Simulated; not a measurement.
# BaSnO3: the cost of one run

Program: an electronic-structure code. Level of theory: DFT PBEsol, scalar-relativistic, plane waves, PAW. These are calculated values, not measurements.

## Step 1: The system as given

It takes space group Pm-3m (No. 221, cubic). The conventional cell has a = 4.109 Å, b = 4.109 Å, c = 4.109 Å, α = 90.00°, β = 90.00°, γ = 90.00°. Ba (site symmetry m-3m) has 12 O at 2.91 Å as nearest neighbours. Sn (site symmetry m-3m) has 6 O at 2.05 Å as nearest neighbours. O (site symmetry 4/mmm) is surrounded by 2 Sn at 2.05 Å and 4 Ba at 2.91 Å.

Coordinates:

```cif
data_structure
_symmetry_space_group_name_H-M 'P 1'
_symmetry_Int_Tables_number 1
_cell_length_a 4.1085
_cell_length_b 4.1085
_cell_length_c 4.1085
_cell_angle_alpha 90.000
_cell_angle_beta 90.000
_cell_angle_gamma 90.000
_cell_volume 69.35
loop_
_atom_site_label
_atom_site_type_symbol
_atom_site_fract_x
_atom_site_fract_y
_atom_site_fract_z
_atom_site_occupancy
Ba1 Ba 0.50000 0.50000 0.50000 1
Sn1 Sn 0.00000 0.00000 0.00000 1
O1 O 0.50000 0.00000 0.00000 1
O2 O 0.00000 0.50000 0.00000 1
O3 O 0.00000 0.00000 0.50000 1
```

The structure comes from the Crystallography Open Database.

(A quick probe on a coarse mesh, which set the mesh and smearing, is not shown.)

## Step 3: The listed cell as it stands

File input.yaml:

```yaml
crystal:
  lattice:
    - [4.1085, 0.0, 0.0]
    - [0.0, 4.1085, 0.0]
    - [0.0, 0.0, 4.1085]
  atoms:
    - { symbol: Ba, position: [0.5, 0.5, 0.5] }
    - { symbol: Sn, position: [0.0, 0.0, 0.0] }
    - { symbol: O, position: [0.5, 0.0, 0.0] }
    - { symbol: O, position: [0.0, 0.5, 0.0] }
    - { symbol: O, position: [0.0, 0.0, 0.5] }
basis:
  ecutwfc: 420
kpoints:
  mp_grid: { grid: [8, 8, 8] }
hamiltonian:
  xc: pbesol
scf:
  occupations: { method: gaussian, width: 0.02 }
output:
  forces: true
  stress: true
  eigenvalues: true
  populations: true
```

Started as:

```bash
$ dft run input.yaml --threads 2 --pin off --max-ram 6144MiB --backend cpu --events-out ev --progress --plain --runs-dir out
```

**Question.** How long does this run take on 2 threads of Intel Xeon Platinum 8375C at 2.90GHz (Ice Lake), shared host, and how much memory does it need?

About 3.8 s, with a peak of 0.43 GiB.
